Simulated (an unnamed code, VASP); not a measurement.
## Ag in VASP and in the unnamed code

File POSCAR:

```
Ag
1.0
    0.0000000000      2.7070612243      2.7070612243
    2.7070612243      0.0000000000      2.7070612243
    2.7070612243      2.7070612243      0.0000000000
Ag
2
Direct
    0.5000000000      0.5000000000      0.5000000000
    0.7500000000      0.7500000000      0.7500000000
```

The input INCAR.step1:

```
SYSTEM = Ag
PREC = Accurate
ENCUT = 600
ISMEAR = 0
SIGMA = 0.1
LREAL = .FALSE.
LASPH = .TRUE.
NELM = 100
GGA = PE
ALGO = Normal
EDIFF = 1E-4
LWAVE = .TRUE.
LCHARG = .FALSE.
```

INCAR.step2

```
SYSTEM = Ag
PREC = Accurate
ENCUT = 600
EDIFF = 1E-6
ISMEAR = 0
SIGMA = 0.1
LREAL = .FALSE.
LASPH = .TRUE.
NELM = 100
ALGO = Normal
ISIF = 3
LWAVE = .FALSE.
LCHARG = .FALSE.
METAGGA = R2SCAN
LMIXTAU = .TRUE.
IBRION = 2
NSW = 90
EDIFFG = -0.04
ISTART = 1
```

KPOINTS

```
Automatic mesh
0
G
  6 6 6
  0 0 0
```

Input for the unnamed code:

```yaml
crystal:
  lattice:
    - [0.0, 2.7070612243, 2.7070612243]
    - [2.7070612243, 0.0, 2.7070612243]
    - [2.7070612243, 2.7070612243, 0.0]
  atoms:
    - { symbol: Ag, position: [0.5, 0.5, 0.5] }
    - { symbol: Ag, position: [0.75, 0.75, 0.75] }
basis:
  ecutwfc: 500
kpoints:
  mp_grid: { grid: [6, 6, 6] }
hamiltonian:
  xc: r2scan
scf:
  occupations: { method: gaussian, width: 0.1 }
  lower_state_search: "off"
output:
  forces: true
  stress: true
  eigenvalues: true
relax:
  adjacent_minimum: "off"
  f_tol: 0.04
  max_steps: 70
  cell: { stress_tol: 0.4 }
```

Alike in both runs: task relaxation of cell and atoms; functional r2SCAN; k mesh 6 × 6 × 6; occupations gaussian, width 0.1 eV; no spin polarisation.

```csv
,VASP,unnamed code
version,VASP 6.6.1,unnamed code
potentials or method,"VASP PAW PBE potentials, release 64 (Ag)","scalar-relativistic, plane waves, PAW"
plane-wave cutoff (eV),600,500
valence electrons in the cell,22,38
```

|  | VASP | unnamed code | unnamed code less VASP |
| --- | --- | --- | --- |
| gap on the k mesh at the Fermi level, each at its own relaxed structure (eV) | none | none | - |
| relaxed volume (Å³/atom) | 28.66 | 28.24 | -0.420 |
| relaxed cell length with the largest relative difference (Å) | 4.328 | 4.307 | -0.0212 |
| energy change over the relaxation (meV/atom) | -692 | -683 | +9.0 |

A gap of «none» marks a metal or a gap that the smearing closes. The two sets of potentials don't hold the same shells in valence.

Caveats: the volume moved by over 15 %; the PAW data sets were made with another functional, which shifts forces and pressure a little (VASP).
